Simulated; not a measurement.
**Two states of EuCl₂**

```
Eu Cl
1.0
     3.49353    3.49353    0.00000
    -3.49353    3.49353    0.00000
     0.00000    0.00000    6.98707
Eu Cl
2 4
Direct
  0.00000 0.00000 0.00000
  0.50000 0.50000 0.50000
  0.50000 0.00000 0.25000
  0.00000 0.50000 0.75000
  0.50000 0.00000 0.75000
  0.00000 0.50000 0.25000
```

Single point with PBE. Cutoff 420 eV, PAW datasets, 5×5×4 Γ-centred k mesh, fermi-dirac filling (width 0.0146 eV).

State A: Eu1 up, Eu2 down (collinear spin). State B: Eu1 up, Eu2 up (collinear spin).

Problem. Which state is lower, and how do they differ?

Solution. They are level within 1 meV an atom.

```json
{"state": "A", "free energy (meV/atom)": "0.5", "largest moment in a small sphere (μB)": "6.88", "net moment (μB/cell)": "0.00", "gap on mesh (eV)": "1.25", "pressure (GPa)": "0.1", "largest force (eV/Å)": "0.00"}
{"state": "B", "free energy (meV/atom)": "0.0", "largest moment in a small sphere (μB)": "6.88", "net moment (μB/cell)": "14.00", "gap on mesh (eV)": "1.16", "pressure (GPa)": "0.1", "largest force (eV/Å)": "0.00"}
```

Origin: a known structure type with other elements, at an estimated volume, so it need not be a known compound. Caveats: an odd or shifted mesh can miss the band edges, so this level's true gap may be smaller; f shells without a U or exact exchange are poorly placed.

Of two timed runs behind this (inputs of 6 atoms), the shorter took 35 s of wall time and the longer 42 s, on one thread (processor not recorded). The program was a development build.
